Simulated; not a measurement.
**Which starts lead to the lowest BaNaH3Pd cell?**

Method: DFT PBE, scalar-relativistic, plane waves, PAW. Each cell gets a short relaxation within its symmetry: 420 eV, a coarse mesh through Γ, smearing of 0.2 eV, at most 16 steps to 0.08 eV/Å and 0.8 GPa. No spin polarisation. Energies are free energies per atom, good to about 0.1 eV/atom between metallic cells, end volumes are rough, and groups of ends are read at 0.1 Å.

The candidates are structure types from databases with the species swapped and random cells on Wyckoff sites, with guessed sizes.

```csv
#,made from,sites,V start (Å³/atom)
1,LaAlCuNi3 cell (P-6m2),Na 1a; Ba 1e; H 3k; Pd 1c,16.2
2,random sites (P3m1),"Na 1a; Ba 1c; H 1c, 1c, 1b; Pd 1b",19.2
3,LaAlCuNi3 cell (P2/m),"Na 1b; Ba 1g; H 2m, 1e; Pd 1f",16.4
4,random sites (P4/mmm),"Na 1a; Ba 1b; H 2h, 1d; Pd 1c",16.4
5,random sites (Immm),"Na 2c; Ba 2d; H 4j, 2a; Pd 2b",18.9
6,random sites (P4/mmm),"Na 1c; Ba 1b; H 2e, 1d; Pd 1a",19.7
7,random sites (Cccm),"Na 4d; Ba 4a; H 8j, 4f; Pd 4c",17.3
8,random sites (P4/mmm),"Na 1b; Ba 1d; H 2g, 1c; Pd 1a",17.7
9,random sites (Pm),"Na 1a; Ba 1b; H 2c, 1b; Pd 1a",17.3
10,random sites (Cmc2_1),"Na 4a; Ba 4a; H 8b, 4a; Pd 4a",15.7
11,LaMnAlNi3 cell (P-6m2),Na 1e; Ba 1a; H 3k; Pd 1c,16.6
12,random sites (P4/mmm),"Na 1a; Ba 1c; H 2h, 1b; Pd 1d",15.8
13,random sites (Cmcm),"Na 4c; Ba 4c; H 8f, 4a; Pd 4b",16.6
14,random sites (Immm),"Na 2a; Ba 2d; H 4i, 2c; Pd 2b",15.2
15,random sites (P4/mmm),"Na 1c; Ba 1d; H 1b, 2g; Pd 1a",17.3
16,random sites (Pmmn),"Na 2b; Ba 2a; H 4e, 2b; Pd 2a",16.5
17,random sites (P4/nmm),"Na 2b; Ba 2a; H 4e, 2c; Pd 2c",19.4
18,random sites (P-1),"Na 1e; Ba 1g; H 1c, 1d, 1a; Pd 1f",15.2
19,random sites (P4/mmm),"Na 1b; Ba 1d; H 2h, 1a; Pd 1c",19.6
20,random sites (F222),"Na 4b; Ba 4d; H 4c, 8g; Pd 4a",15.3
21,random sites (I-4m2),"Na 2b; Ba 2d; H 4f, 2a; Pd 2c",16.1
22,random sites (Pmmm),"Na 1g; Ba 1e; H 2o, 1d; Pd 1c",15.2
23,EuLuCuS3 cell (Cmcm),"Na 4a; Ba 4c; H 8f, 4c; Pd 4c",14.2
24,random sites (R3m),Na 3a; Ba 3a; H 9b; Pd 3a,16.4
25,random sites (P-6m2),Na 2g; Ba 2i; H 6m; Pd 2h,15.4
26,random sites (P4bm),"Na 2b; Ba 2a; H 4c, 2b; Pd 2b",17.2
27,LiGeSbTe3 cell (P3m1),"Na 1b; Ba 1a; H 1c, 1b, 1a; Pd 1c",16.5
28,random sites (P4mm),"Na 1b; Ba 1a; H 2c, 1b; Pd 1a",19.4
29,random sites (Pbam),"Na 2c; Ba 2d; H 2a, 4h; Pd 2b",17.7
30,random sites (Pmmm),"Na 2o; Ba 1c, 1e; H 1d, 2t, 2q, 1h; Pd 2m",18.9
31,random sites (P4/mmm),"Na 1c; Ba 1a; H 2f, 1d; Pd 1b",16.3
32,random sites (C2),"Na 2b; Ba 2a; H 2a, 2b, 2b; Pd 2a",19.3
```

Task: Which candidates end lowest after the short relaxation, and how do the others rank?

Result: The lowest end, though stopped early, has space group Pmmn (No. 59) and 16.4 Å³/atom; only candidate 16 reaches it. The lowest start before relaxing, candidate 23, ends close behind. 2 other ends lie within 0.1 eV/atom of it, so the top isn't resolved yet.

| # | E start (eV/atom) | E end (eV/atom) | end group | V end (Å³/atom) | finished | same end as |
| --- | --- | --- | --- | --- | --- | --- |
| 16 | 1.00 | 0.00 | Pmmn | 16.4 | stopped early | - |
| 10 | 1.34 | 0.02 | Cmc2_1 | 17.3 | stopped early | - |
| 23 | 0.16 | 0.03 | Cmcm | 16.6 | yes | - |
| 28 | 0.90 | 0.13 | P4mm | 16.5 | yes | - |
| 3 | 0.57 | 0.17 | Pmmm | 16.5 | yes | - |
| 9 | 1.12 | 0.18 | Pmm2 | 16.8 | yes | - |
| 20 | 0.64 | 0.19 | F222 | 16.5 | stopped early | - |
| 32 | 0.73 | 0.24 | C2 | 17.4 | stopped early | - |
| 17 | 0.75 | 0.28 | P4/nmm | 16.3 | yes | - |
| 15 | 0.52 | 0.28 | P4/mmm | 18.3 | yes | - |
| 4 | 0.53 | 0.28 | P4/mmm | 18.3 | yes | 15 |
| 21 | 0.34 | 0.32 | I-4m2 | 16.2 | yes | - |
| 2 | 1.02 | 0.32 | P3m1 | 18.1 | yes | - |
| 7 | 0.50 | 0.32 | P4_2/mmc | 16.6 | yes | - |
| 27 | 0.49 | 0.33 | P3m1 | 15.3 | yes | - |
| 5 | 0.98 | 0.35 | Immm | 27.2 | yes | - |
| 26 | 1.28 | 0.36 | P4bm | 21.4 | yes | - |
| 11 | 0.62 | 0.37 | P-6m2 | 14.4 | yes | - |
| 1 | 0.59 | 0.37 | P-6m2 | 14.5 | yes | 11 |
| 29 | 1.13 | 0.42 | Pbam | 29.0 | stopped early | - |
| 25 | 0.83 | 0.43 | P-6m2 | 19.5 | stopped early | - |
| 14 | 1.14 | 0.43 | Immm | 20.1 | yes | - |
| 13 | 1.32 | 0.44 | Cmcm | 20.1 | yes | - |
| 30 | 1.54 | 0.50 | Pmmm | 27.1 | yes | - |
| 24 | 1.66 | 0.55 | R3m | 15.9 | yes | - |
| 22 | 0.74 | 0.56 | Pmmm | 21.7 | yes | - |
| 18 | 0.94 | 0.67 | P-1 | 14.6 | stopped early | - |
| 31 | 1.03 | 0.76 | P4/mmm | 22.8 | yes | - |
| 6 | 0.82 | 0.81 | P4/mmm | 20.9 | yes | - |
| 8 | 1.23 | 0.95 | P4/mmm | 23.5 | yes | - |
| 19 | 1.53 | 1.11 | P4/mmm | 35.3 | yes | - |
| 12 | 2.35 | 1.12 | P4/mmm | 33.7 | yes | 19 |

Energies count from the lowest end; groups are read at 0.1 Å. Cells stopped early, at the step cap or the time limit, are upper bounds. Ends are matched loosely, so a merged end can be a slightly distorted copy, and ends listed apart can be strained forms of one structure.

With hydrogen, zero-point motion can shift such differences by 10 meV/atom or more. The runs shown took about 46 CPU minutes on Intel(R) Xeon(R) Platinum 8488C (Sapphire Rapids), a shared host. Some candidate types were left out of the draw beforehand, so a known form may be missing.
